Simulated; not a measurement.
# C started on a N site next to a N vacancy in wurtzite AlN, 95 atoms, charge −1

All numbers come from an electronic-structure code (PAW, plane waves, no spin–orbit coupling) at the single k point (¼, ¼, ¼) without its symmetry partners. The atoms were relaxed with PBEsol in a fixed cell; other functionals are single points on those atoms unless said otherwise. The valence top and gap of the host come from its small cell on a dense mesh, with the band extrema sought between the mesh points, lined up by the mean potential, PBEsol gap 4.09 eV, HSE06 gap 5.54 eV. The charge correction uses an assumed dielectric constant of 8.5.

Cell: a = 9.341 Å, b = 10.787 Å, c = 9.967 Å, α = 90.00°, β = 90.00°, γ = 90.00°.

Nearest atoms after relaxation, from the placed atom (for vacancies from the middle of the vacant sites): Al at 1.90 Å, Al at 1.92 Å, Al at 1.92 Å, Al at 1.93 Å, Al at 3.05 Å, N at 3.11 Å, N at 3.11 Å, N at 3.13 Å.

Chemical potentials μ are those of reference phases of the elements at zero temperature by the same functional (the usual solids, diamond for C, grey Sn, and the molecules H2, N2, O2, F2, Cl2, Br2 and S8).

```
functional  E(defect) − E(host) − Σ nμ + q·E_VBM (eV)  monopole (eV)  alignment (eV)  formation energy at E_F = VBM (eV)  moment (μB)                            wall time, shared host
    PBEsol                                      11.39           0.24            0.06                               11.69          1.0  2.3 min on 7 threads of Neoverse-V2 (relaxation)
     HSE06                                      12.32           0.24            0.07                               12.63          1.0                11 min on 7 threads of Neoverse-V2
```

HSE06 one-electron levels near the gap (the ten most localised at most), from the host's valence top, not corrected for the charge's images:

| level (eV) | spin | filling | atoms sharing it | element of the atom with most weight |
| --- | --- | --- | --- | --- |
| 0.63 | up | 1.00 | 4.6 | C |
| 0.63 | down | 1.00 | 4.6 | C |
| 0.70 | up | 1.00 | 4.3 | C |
| 0.70 | down | 1.00 | 4.3 | C |
| 0.80 | up | 1.00 | 8.5 | C |
| 1.07 | down | 1.00 | 10.4 | C |
| 3.59 | up | 1.00 | 10.7 | Al |
| 5.29 | down | 0.00 | 12.5 | Al |
| 5.39 | up | 0.00 | 12.7 | Al |
| 5.51 | down | 0.00 | 12.4 | Al |

All elements are taken at their own reference at once; growth conditions shift these energies, within the limits that competing phases set.

One k point and a cell of this size can leave errors of several tenths of an eV in such numbers.
